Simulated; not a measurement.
MgO, MgSe, MgTe: one prototype (wurtzite), with O, Se, Te on the same site. Each was relaxed with r2SCAN, and the gaps are read on those cells (d direct, i indirect). All cells are spin-unpolarised, without nuclear motion, and some may be hypothetical.

Problem. Order them by the HSE06 gap, smallest first (an overlap counts as negative).
A. MgTe
B. MgO
C. MgSe

Solution. A (3.32 eV), C (3.63 eV), B (5.16 eV).

Problem. And by the lattice length a, shortest first.
A. MgO
B. MgTe
C. MgSe

Solution. A (3.288 Å), C (4.223 Å), B (4.578 Å).

Problem. And by the mean ε∞ (r2SCAN), smallest first.
A. MgO
B. MgSe
C. MgTe

Solution. A (2.8), B (4.2), C (4.9).

Spin-orbit coupling is left out, which matters wherever the heavy atoms make up the band edges.

The meshes of the hybrids are coarse, so their gaps aren't converged to the digits shown.

Timing: 23 timed runs behind this (inputs of 4 atoms) took 9.6 s to 18 min of wall time each (median 48 s), on 2 threads of Arm Neoverse N1 or Arm Neoverse V1. The hosts were shared with other jobs. The program was a development build.
